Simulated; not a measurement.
## In2GaAsP2 (zincblende [001] superlattice): a band-gap study from PBEsol to G0W0 at the band limit

Aim: a best estimate of the quasiparticle gap of In2GaAsP2 (zincblende [001] superlattice), with each correction and its cost laid out.

Method: density functionals, hybrids, G0W0, plane waves, PAW.

### Step 1. Set-up

The cell holds 12 atoms: 4 In, 4 P, 2 Ga and 2 As. Cell: a = 4.105 Å, b = 4.098 Å, c = 17.447 Å, α = 90.0°, β = 90.0°, γ = 90.0°. It derives from InP. Regions: InP, 8 atoms (4 In and 4 P); GaAs, 4 atoms (2 Ga and 2 As). The structure's axis is c.

The structure was relaxed with PBEsol. The runs that relaxed it are not among those shown.

### Step 2. PBEsol bands

The cheap functional maps the bands first; the places of the edges decide which points the dearer methods must see.

This step: DFT, PBEsol, plane waves, PAW; PAW set soft_1.

Input file input.yaml:

```yaml
crystal:
  lattice:
    - [4.1050956851, 0.0, 0.0]
    - [0.0, 4.0979990123, 0.0]
    - [0.0, 0.0, 17.4471179195]
  atoms:
    - { symbol: In, position: [0.0, 0.0, 0.0432998252] }
    - { symbol: P, position: [0.5, 0.0, 0.1285604049] }
    - { symbol: In, position: [0.5, 0.5, 0.214242971] }
    - { symbol: P, position: [0.0, 0.5, 0.2995325205] }
    - { symbol: In, position: [0.0, 0.0, 0.3850873542] }
    - { symbol: P, position: [0.5, 0.0, 0.4703928328] }
    - { symbol: In, position: [0.5, 0.5, 0.5558772797] }
    - { symbol: P, position: [0.0, 0.5, 0.6418374433] }
    - { symbol: Ga, position: [0.0, 0.0, 0.7146634203] }
    - { symbol: As, position: [0.5, 0.0, 0.7936238232] }
    - { symbol: Ga, position: [0.5, 0.5, 0.8728798871] }
    - { symbol: As, position: [0.0, 0.5, 0.951137708] }
kpoints:
  mp_grid: { grid: [6, 6, 2] }
  band_path:
    path:
      - [[0.0, 0.0, 0.0], [0.5, 0.0, 0.0], [0.5, 0.5, 0.0], [0.0, 0.5, 0.0], [0.0, 0.0, 0.0], [0.0, 0.0, 0.5], [0.5, 0.0, 0.5], [0.5, 0.5, 0.5], [0.0, 0.5, 0.5], [0.0, 0.0, 0.5]]
      - [[0.5, 0.0, 0.0], [0.5, 0.0, 0.5]]
      - [[0.0, 0.5, 0.0], [0.0, 0.5, 0.5]]
      - [[0.5, 0.5, 0.0], [0.5, 0.5, 0.5]]
    npoints: 10
hamiltonian:
  xc: pbesol
  pseudopotentials: { kind: paw, paw: { folder: soft_1 }, xc_functional: pbe }
scf:
  occupations: { method: fermi_dirac, width: 0.02 }
  n_extra_bands: 8
output:
  eigenvalues: true
  write_density: true
  write_potential: true
  elf: true
  volumetric_format: npy
```

Run with:

```sh
> dft run input.yaml --threads 3 --pin off --max-ram 92160MiB --backend cuda --events-out ev --progress --plain --runs-dir out --devices 1 --max-vram 13GiB
```

Numbers of over 12 decimals in the logs are rounded to 6 here.

Output:

```text
scf.n_extra_bands = 8 over 64 filled bands (N_el = 128.0): the run solves 72 bands
GPUs: using 1 of 1 available (devices: 1).
Engine: dft, x86_64-unknown-linux-gnu
Pseudopotentials: kind: paw
Pseudopotential: In, paw, valence charge 13, recommended cutoff 420 eV (normal), soft_1/In.paw
Pseudopotential: P, paw, valence charge 5, recommended cutoff 420 eV (normal), soft_1/P.paw
Pseudopotential: Ga, paw, valence charge 13, recommended cutoff 420 eV (normal), soft_1/Ga.paw
Pseudopotential: As, paw, valence charge 15, recommended cutoff 420 eV (normal), soft_1/As.paw
Functional definition: PBEsol
  exchange = pbesol_x
  correlation = pbesol_c
device memory: the entry about to start is reckoned to put 6.1 GiB on a device that reports 41.1 GiB free (of which the cap on the GPU budget leaves the run 13.0 GiB)
GPU FFT provider: cuFFT
GPU libraries: cuBLAS 13.8.2, cuFFT 12.4.0, cuSOLVER 12.3.4
Crystal: 12 atoms, lattice volume = 293.507 Å³
Basis set: ecut = 420 eV, 5739 PW (Γ)
Bands: 72, of which v1, the nominal top of the filled ones, is band 64 counted from 1 (63 counted from 0)
Symmetry: 4 space group operations
Space group: Pmm2 (ITA 25), of the structure as read, at distance tolerance 6.6e-5 Å
k-points: 32 of 72
Non-local potential: In, projectors of the file, l = 0: 2, l = 1: 2, l = 2: 2, l = 3: 1
Non-local potential: P, projectors of the file, l = 0: 2, l = 1: 2, l = 2: 1
Non-local potential: Ga, projectors of the file, l = 0: 2, l = 1: 2, l = 2: 3, l = 3: 1
Non-local potential: As, projectors of the file, l = 0: 2, l = 1: 2, l = 2: 3, l = 3: 1
PAW form: soft (Blöchl's): semilocal exchange-correlation on the pseudo side does not see the compensation charge
PAW frozen core: In, regenerated for the run's functional, and the local potential with it (the file was generated under x = pbe(κ = 0.804, μ = 0.219515), c = pbe(β = 0.066725))
PAW frozen core: P, regenerated for the run's functional, and the local potential with it (the file was generated under x = pbe(κ = 0.804, μ = 0.219515), c = pbe(β = 0.066725))
PAW frozen core: Ga, regenerated for the run's functional, and the local potential with it (the file was generated under x = pbe(κ = 0.804, μ = 0.219515), c = pbe(β = 0.066725))
PAW frozen core: As, regenerated for the run's functional, and the local potential with it (the file was generated under x = pbe(κ = 0.804, μ = 0.219515), c = pbe(β = 0.066725))
PAW one-centre angular grid: In, 590 points (default); XC on 64 Gauss nodes
PAW one-centre angular grid: P, 110 points (default); XC on 64 Gauss nodes
PAW one-centre angular grid: Ga, 590 points (default); XC on 64 Gauss nodes
PAW one-centre angular grid: As, 590 points (default); XC on 64 Gauss nodes
Initial density: superposition of atomic densities (chi_scale 0.1, normalization cell, long waves 7 % of neutral atoms (reshape's long-wave potential 1.07 eV rms, cloud 2.61 Å wide))
Initial wavefunctions: pseudopotential atomic-orbital guess
GPU buffer pool allocated for 108000 grid points (all kernels)
GPU transforms: local potential and band sums: pruned to the plane-wave sphere, on 27×27×120
Functional: x = pbesol(κ = 0.804, μ = 0.123457), c = pbesol(β = 0.046)
SCF iter   1: F=—  HF=-42179.411005 eV  |F-HF|=—  |Δ(HF+E_count)|=         —  Δρ=3.62e-2  dr2=1.38e1  ethr=3.10e-3  ⟨swp⟩=8.4  Hψ=10775  notcnv=0
preconditioner: auto → Kerker (q_TF=auto, 2.376 Å⁻¹)  [metal: Δε(μ)=0.041 eV  Ē_g=12.509 eV  σ=0.020 eV  W_gap=0.43  n_scr=76 (ndim 8)  ℏωp=22.5 eV  f_vac=0.000  D(μ)=3.47/eV (n_scr^D=8)]
SCF iter   2: F=—  HF=-42178.384756 eV  |F-HF|=—  |Δ(HF+E_count)|=    1.03e0  Δρ=2.26e-2  dr2=7.73e0  ethr=3.10e-3  ⟨swp⟩=2.0  Hψ=3132  notcnv=0  defer=71
preconditioner: auto → Resta (q_TF=auto, 2.376 Å⁻¹)  ε∞=4.2  [insulator: Δε(μ)=0.181 eV  Ē_g=12.690 eV  σ=0.020 eV  W_gap=0.54  n_scr=76 (ndim 8)  ℏωp=22.5 eV  f_vac=0.000  D(μ)=1.01/eV (n_scr^D=4)  ε∞_Penn≈4.2]
SCF iter   3: F=—  HF=-42177.471491 eV  |F-HF|=—  |Δ(HF+E_count)|=   9.13e-1  Δρ=8.55e-3  dr2=6.51e-1  ethr=3.10e-3  ⟨swp⟩=4.9  Hψ=6106  notcnv=0  defer=78
SCF iter   4: F=—  HF=-42177.344025 eV  |F-HF|=—  |Δ(HF+E_count)|=   1.27e-1  Δρ=3.00e-3  dr2=4.69e-2  ethr=5.09e-4  ⟨swp⟩=3.2  Hψ=5178  notcnv=0  defer=86
SCF iter   5: F=—  HF=-42177.348300 eV  |F-HF|=—  |Δ(HF+E_count)|=   4.27e-3  Δρ=1.93e-3  dr2=1.43e-2  ethr=3.66e-5  ⟨swp⟩=3.1  Hψ=4277  notcnv=0  defer=86
SCF iter   6: F=—  HF=-42177.343404 eV  |F-HF|=—  |Δ(HF+E_count)|=   4.90e-3  Δρ=4.83e-4  dr2=8.37e-4  ethr=1.12e-5  ⟨swp⟩=3.0  Hψ=4201  notcnv=0  defer=86
SCF iter   7: F=—  HF=-42177.343369 eV  |F-HF|=—  |Δ(HF+E_count)|=   3.49e-5  Δρ=1.70e-4  dr2=1.22e-4  ethr=6.54e-7  ⟨swp⟩=2.0  Hψ=4271  notcnv=0  defer=86
SCF iter   8: F=—  HF=-42177.343506 eV  |F-HF|=—  |Δ(HF+E_count)|=   1.36e-4  Δρ=6.29e-5  dr2=2.46e-5  ethr=9.55e-8  ⟨swp⟩=2.0  Hψ=4267  notcnv=0  defer=86
SCF iter   9: F=—  HF=-42177.344058 eV  |F-HF|=—  |Δ(HF+E_count)|=   5.52e-4  Δρ=2.11e-5  dr2=2.19e-6  ethr=1.92e-8  ⟨swp⟩=2.0  Hψ=4354  notcnv=0  defer=86
SCF iter  10: F=—  HF=-42177.344059 eV  |F-HF|=—  |Δ(HF+E_count)|=   1.48e-6  Δρ=7.86e-6  dr2=8.48e-7  ethr=1.71e-9  ⟨swp⟩=2.4  Hψ=3926  notcnv=0  defer=86
SCF iter  11: F=-42177.344059 eV  HF=-42177.344059 eV  |F-HF|=8.00e-9  |Δ(HF+E_count)|=   8.12e-8  Δρ=3.25e-6  dr2=5.87e-8  ethr=7.81e-11  ⟨swp⟩=12.1  Hψ=10378  notcnv=0
SCF 1 converged in 11 iterations: F = -42177.344059 eV  dr2 = 5.87e-8
[...]
device memory: the entry about to start is reckoned to put 5.2 GiB on a device that reports 41.6 GiB free (of which the cap on the GPU budget leaves the run 13.0 GiB)
NSCF: frozen V_eff on 124 k-points
SCF converged after 11 iterations
Free energy (F): -42177.344059 eV
Harris-Foulkes:  -42177.344059 eV  (|F-HF|=8.00e-9)
Internal energy: -42177.344058 eV  (E = F + TS)
E sigma→0 (E₀):  -42177.344058 eV
Entropy (-TS):   -0.000001 eV (-0.000 meV/atom)
Fermi energy:    7.407263 eV
--- Per-component energies (eV) ---
  E_band       = -877.632586
  E_kinetic    = 1569.568189
  E_local      = -16657.269941  (includes V_loc(G=0)·N_el)
  E_nonlocal   = 476.163944
  E_hartree    = 8389.515468
  E_xc         = -1119.219074
  E_vxc        = -860.268479  (∫ρ·V_xc dr)
  E_paw        = -26574.177875  (= ΣΔE_a)
  E_vpaw       = -2184.871031  (= ΣTr[D̂ρ^β])
  E_aug_tail   = 0.000114  (compensation charges beyond the density's cutoff)
  E_ewald      = -8266.711700
  E_core_change = 4.786817  (= ΣΔE_core)
  E_smearing   = -0.000001  (= −TS)
  E_closure    = -0.000000  (closes the sum)
  Σ components = -42177.344059   (vs F -42177.344059, Δ=0.00e0)
--- Band table (eV; the first three rows and the last of 32) ---
  k-point 0: bands = [... 60 lower, 6.4103, 7.0808, 7.1321, 7.2255, 7.5884, 8.5052, 8.6583, 8.9662, ... 4 higher]
  k-point 1: bands = [... 60 lower, 6.7176, 6.7638, 6.9280, 7.0918, 8.3327, 8.5777, 8.7250, 8.8016, ... 4 higher]
  k-point 2: bands = [... 60 lower, 6.3432, 6.4005, 6.6201, 7.0235, 8.7906, 8.9234, 9.1416, 9.3517, ... 4 higher]
  k-point 31: bands = [... 60 lower, 4.5254, 4.5698, 4.5731, 4.5755, 9.0287, 9.0883, 9.1866, 9.2277, ... 4 higher]
```

Wall time 16 s (1 × NVIDIA H100 80GB HBM3 (shared by 6 runs) with 3 threads of AMD EPYC 7R13 (Zen 3), shared host); peak memory 1.2 GiB; 21 s of CPU time.

The column dr2 measures how far the density is from self-consistency, as an energy; F and HF (Harris–Foulkes) agree once it is small.

This step gave:

- filled bands: 64
- gap: 0.3629 eV
- valence top at: Γ
- conduction bottom at: Γ
- least direct gap: 0.3629 eV

The gap is direct, at Γ.

The electronic bands at the labelled points (eV, zero at the top of the highest nominally filled band):

```
    point  band 61  band 62  band 63  band 64  band 65  band 66  band 67  band 68
        Γ    -0.82    -0.14    -0.09     0.00     0.36     1.28     1.43     1.74
  halfway    -0.84    -0.79    -0.76    -0.21     1.38     1.56     1.92     2.08
        X    -1.10    -1.09    -1.08    -0.62     1.33     1.49     1.78     1.80
  halfway    -1.93    -1.91    -1.81    -1.73     2.29     2.34     2.44     2.48
        S    -2.54    -2.53    -2.52    -2.52     1.43     1.44     1.87     1.87
  halfway    -1.94    -1.91    -1.81    -1.76     2.29     2.30     2.45     2.48
        Y    -1.15    -1.11    -1.10    -1.09     1.44     1.47     1.76     1.79
  halfway    -0.87    -0.86    -0.74    -0.35     1.42     1.60     1.95     2.11
        Γ    -0.82    -0.14    -0.09     0.00     0.36     1.28     1.43     1.74
  halfway    -0.65    -0.58    -0.16    -0.06     0.78     1.29     1.42     1.78
        Z    -0.51    -0.46    -0.30    -0.13     1.11     1.35     1.50     1.58
  halfway    -0.93    -0.78    -0.62    -0.25     1.42     1.67     1.85     2.22
        U    -1.10    -1.09    -1.07    -0.62     1.01     1.09     2.14     2.31
  halfway    -2.07    -1.97    -1.81    -1.76     2.14     2.21     2.26     2.34
        R    -2.70    -2.66    -2.65    -2.65     1.80     1.86     1.96     2.00
  halfway    -2.08    -2.06    -1.82    -1.78     2.15     2.15     2.30     2.32
        T    -1.11    -1.11    -1.10    -1.08     1.06     1.06     2.28     2.30
  halfway    -0.93    -0.75    -0.57    -0.47     1.48     1.73     1.87     2.20
        Z    -0.51    -0.46    -0.30    -0.13     1.11     1.35     1.50     1.58
jump to X    -1.10    -1.09    -1.08    -0.62     1.33     1.49     1.78     1.80
  halfway    -1.10    -1.09    -1.07    -0.62     1.14     1.24     1.99     2.07
        U    -1.10    -1.09    -1.07    -0.62     1.01     1.09     2.14     2.31
jump to Y    -1.15    -1.11    -1.10    -1.09     1.44     1.47     1.76     1.79
  halfway    -1.15    -1.11    -1.10    -1.08     1.21     1.22     2.05     2.06
        T    -1.11    -1.11    -1.10    -1.08     1.06     1.06     2.28     2.30
jump to S    -2.54    -2.53    -2.52    -2.52     1.43     1.44     1.87     1.87
```

ELF in the ca plane at fractional y = 0.000, with atoms of In and P and Ga and As within 0.2 Å of it. It is the smooth field of the valence electrons, not physical close to the nuclei.

Values, 6 rows by 16 columns, each cell a mean:
```
0.14 0.22 0.28 0.04 0.08 0.20 0.12 0.33 0.12 0.03 0.21 0.12 0.38 0.16 0.03 0.18
0.24 0.63 0.69 0.22 0.04 0.19 0.38 0.77 0.47 0.05 0.12 0.40 0.68 0.48 0.07 0.11
0.27 0.64 0.39 0.44 0.03 0.08 0.62 0.30 0.65 0.13 0.04 0.48 0.33 0.51 0.18 0.02
0.27 0.71 0.51 0.40 0.03 0.10 0.60 0.49 0.64 0.11 0.05 0.50 0.45 0.53 0.16 0.04
0.23 0.49 0.61 0.15 0.05 0.21 0.29 0.68 0.36 0.04 0.16 0.32 0.65 0.40 0.05 0.14
0.09 0.18 0.17 0.02 0.09 0.18 0.08 0.24 0.06 0.03 0.21 0.09 0.30 0.10 0.03 0.19
```
Columns run along c (17.4 Å), rows up along a (4.1 Å). Atoms in or near the plane, at fractional coordinates: In at (0.04, 0.00), P at (0.13, 0.50), In at (0.39, 0.00), P at (0.47, 0.50), Ga at (0.71, 0.00), As at (0.79, 0.50).

Electrostatic potential energy in the ca plane at fractional y = 0.000, with atoms of In and P and Ga and As within 0.2 Å of it. With pseudopotentials it is smooth inside the atoms' cores, unlike the true potential.

Ten even steps from '0' (-36 eV) to '9' (12 eV), each cell a mean:
```
21115899999999721115899999999799978999999997
53247899999999853247899999999878778999999998
87787678999999987787668999999988876679999999
99984015899999999984014899999999857757999999
99971001899999999971001799999999769976999999
99971003899999999972002899999999759966999999
98886337999999998886336999999999865668999999
75568889999999975568889999999877788889999999
31126999999999841126999999999789978999999998
21115899999999721115899999998799988999999996
```
Columns run along c (17.4 Å; values clipped at the 3rd and 97th percentile), rows up along a (4.1 Å). Atoms in or near the plane, at fractional coordinates: In at (0.04, 0.00), P at (0.13, 0.50), In at (0.39, 0.00), P at (0.47, 0.50), Ga at (0.71, 0.00), As at (0.79, 0.50).

### Step 3. PBEsol+SOC

The many-body steps leave out spin-orbit coupling, so its effect is taken from a two-component run, with twice the bands.

This step: DFT, PBEsol with spin-orbit coupling, plane waves, PAW; PAW set soft_1.

Edit input.yaml of step 2 so:

```diff
@@ -22,18 +22,21 @@
     path:
-      - [[0.0, 0.0, 0.0], [0.5, 0.0, 0.0], [0.5, 0.5, 0.0], [0.0, 0.5, 0.0], [0.0, 0.0, 0.0], [0.0, 0.0, 0.5], [0.5, 0.0, 0.5], [0.5, 0.5, 0.5], [0.0, 0.5, 0.5], [0.0, 0.0, 0.5]]
-      - [[0.5, 0.0, 0.0], [0.5, 0.0, 0.5]]
-      - [[0.0, 0.5, 0.0], [0.0, 0.5, 0.5]]
-      - [[0.5, 0.5, 0.0], [0.5, 0.5, 0.5]]
-    npoints: 10
+      - [0.0, 0.0, 0.0]
+      - [0.5, 0.0, 0.0]
+      - [0.5, 0.5, 0.0]
+      - [0.0, 0.5, 0.0]
+      - [0.0, 0.0, 0.5]
+      - [0.5, 0.0, 0.5]
+      - [0.5, 0.5, 0.5]
+      - [0.0, 0.5, 0.5]
+    npoints: 1
 hamiltonian:
   xc: pbesol
-  pseudopotentials: { kind: paw, paw: { folder: soft_1 }, xc_functional: pbe }
+  pseudopotentials: { kind: paw_fr, paw: { folder: soft_1 }, xc_functional: pbe }
 scf:
   occupations: { method: fermi_dirac, width: 0.02 }
-  n_extra_bands: 8
+  n_extra_bands: 16
+magnetization:
+  noncollinear: true
+  spin_orbit: true
 output:
   eigenvalues: true
-  write_density: true
-  write_potential: true
-  elf: true
-  volumetric_format: npy
```

Output:

```text
[...]
GPUs: using 1 of 1 available (devices: 1).
[...]
non-collinear run that drives no moment, with spin-orbit: no starting moment large enough to seed its density (crystal.atoms[].spin), no starting occupations that ask for one, no magnetisation constraint and no magnetic field, so the semilocal B_xc is pinned to zero
[...]
GPU FFT provider: cuFFT
[...]
k-point 0: bands = [... 124 lower, 7.1652, 7.1652, 7.2642, 7.2642, 7.5894, 7.5894, 8.5040, 8.5040, ... 12 higher]
  k-point 1: bands = [... 124 lower, 6.9263, 6.9263, 7.1023, 7.1023, 8.3312, 8.3312, 8.5775, 8.5775, ... 12 higher]
  k-point 2: bands = [... 124 lower, 6.5818, 6.6481, 7.0202, 7.0369, 8.7801, 8.7962, 8.9191, 8.9239, ... 12 higher]
  k-point 31: bands = [... 124 lower, 4.5806, 4.5806, 4.5917, 4.5917, 9.0212, 9.0212, 9.0907, 9.0907, ... 12 higher]
[key lines of the parts left out:]
SCF converged after 19 iterations
Magnetization: |M| = 0.0000 μB,  M = (+0.0000, +0.0000, +0.0000) μB
Free energy (F): -42185.259488 eV
Fermi energy:    7.426923 eV
```

Run time: 29 s. Hardware: 1 × NVIDIA H100 80GB HBM3 (shared by 6 runs) with 3 threads; peak memory 1.3 GiB.

Numbers from this step:

```yaml
gap: 0.3252 eV
valence_top_at: Γ
conduction_bottom_at: Γ
least_direct_gap: 0.3252 eV
```

The gap stands −0.04 eV against PBEsol.

### Step 4. HSE06

The screened hybrid is the usual rung above semilocal functionals: a quarter of exact exchange, cut off beyond a few ångström.

This step: DFT, HSE06, plane waves, PAW; PAW set soft_1.

Edit input.yaml of step 3 so:

```diff
@@ -19,3 +19,3 @@
 kpoints:
-  mp_grid: { grid: [6, 6, 2] }
+  mp_grid: { grid: [4, 4, 2] }
   band_path:
@@ -32,11 +32,12 @@
 hamiltonian:
-  xc: pbesol
-  pseudopotentials: { kind: paw_fr, paw: { folder: soft_1 }, xc_functional: pbe }
+  xc: hse06
+  pseudopotentials: { kind: paw, paw: { folder: soft_1 } }
 scf:
-  occupations: { method: fermi_dirac, width: 0.02 }
-  n_extra_bands: 16
-magnetization:
-  noncollinear: true
-  spin_orbit: true
+  occupations: { method: fixed }
+  n_extra_bands: 8
 output:
   eigenvalues: true
+  write_density: true
+  write_potential: true
+  elf: true
+  volumetric_format: npy
```

Output:

```text
[...]
GPUs: using 1 of 1 available (devices: 1).
[...]
davidson cushion auto → on  (no smearing: the cushion is to keep the highest requested band from converging to the state above it; pin scf.eigensolver.cushion to override)
[...]
GPU FFT provider: cuFFT
GPU libraries: cuBLAS 13.8.2, cuFFT 12.4.0, cuSOLVER 12.3.4
Crystal: 12 atoms, lattice volume = 293.507 Å³
Basis set: ecut = 420 eV, 5739 PW (Γ)
[...]
E sigma→0 (E₀):  -42717.251228 eV
Fermi energy:    6.941163 eV
[...]
--- Band table (eV; the first three rows and the last of 18) ---
  k-point 0: bands = [... 60 lower, 6.0630, 6.8059, 6.8315, 6.9412, 8.1924, 8.9689, 9.1327, 9.4238, ... 4 higher]
  k-point 1: bands = [... 60 lower, 6.3811, 6.4360, 6.6262, 6.8125, 8.8163, 9.0374, 9.1981, 9.2899, ... 4 higher]
  k-point 2: bands = [... 60 lower, 5.9985, 6.0433, 6.1920, 6.5512, 9.1990, 9.3748, 9.6895, 9.9219, ... 4 higher]
  k-point 17: bands = [... 60 lower, 4.0478, 4.0916, 4.0955, 4.1121, 9.4611, 9.5294, 9.6287, 9.6759, ... 4 higher]
[key lines of the parts left out:]
Free energy (F): -42717.251228 eV
```

Wall time 83 s (1 × NVIDIA H100 80GB HBM3 (shared by 6 runs) with 3 threads); peak memory 2 GiB.

This step gave:

| Quantity | Value |
| --- | --- |
| gap | 1.251 eV |
| valence top at | Γ |
| conduction bottom at | Γ |
| least direct gap | 1.251 eV |

The gap stands +0.89 eV against PBEsol.

[end of part 1 of 2]

[Paths, hosts, dates, memory and timing lines, banners, echoed tables and standing remarks are left out of the program output.]

[Logs are printed without paths, hosts, clocks, repeated set-up lines and the standing remarks that a program may print on its own settings, such as how far it seeks lower states.]

[Runs of the session that timed out or met a known fault of the program may be left out.]

[Cells called generated may have been cut or substituted from an entry of the Crystallography Open Database or the Materials Project.]

[Hosts, paths, dates, database ids (printed as entryN), source tags and the programs' standing remarks are cut or masked in the printed files.]
